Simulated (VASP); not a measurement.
Crystal: GeSe.

```
CELL_PARAMETERS angstrom
0.00000 2.80845 2.80845
2.80845 0.00000 2.80845
2.80845 2.80845 0.00000
ATOMIC_POSITIONS crystal
Ge 0.00000 0.00000 0.00000
Se 0.50000 0.50000 0.50000
```

The cell was built by a generator and needn't be a form met in nature.

| Property | Result |
| --- | --- |
| Program | VASP 6.6.1 |
| Task | relaxation of cell and atoms |
| Functional | PBEsol |
| Potentials or basis | VASP PAW PBE potentials, release 64 (Ge_d, Se) |
| Cutoff | 600 eV |
| k mesh | 10 × 10 × 10 |
| Occupations | gaussian, width 0.03 eV |
| Spin | no spin polarisation |

At the start: pressure -1.7 GPa; volume 22.15 Å³/atom.

Q: Where does the relaxation end?

A: Over 3 steps the energy falls by 3.6 meV/atom and the volume is 21.50 Å³/atom (-2.9 %); space group Fm-3m (No. 225, to 0.05 Å).

The path:
```tsv
step	energy change (eV)	largest force (eV/Å)	pressure (GPa)	volume (Å³)
1	0.0000	0.0000	-1.72	44.30
2	-0.0069	0.0000	0.29	42.80
3	-0.0072	0.0000	-0.05	43.00
```

Final structure:
```yaml
crystal:
  lattice:
    - [0.00000, 2.78067, 2.78067]
    - [2.78067, 0.00000, 2.78067]
    - [2.78067, 2.78067, 0.00000]
  atoms:
    - { symbol: Ge, position: [0.00000, 0.00000, 0.00000] }
    - { symbol: Se, position: [0.50000, 0.50000, 0.50000] }
```

Caveat: the PAW data sets were made with another functional, which shifts forces and pressure a little.

The PBEsol cell relaxation behind this (2 atoms in its input) took 22 s on one MPI rank of Intel Xeon 6975P-C (Granite Rapids). The command was `mpirun -np 1 vasp_std > vasp.out`. The host was shared, so the time is rough.
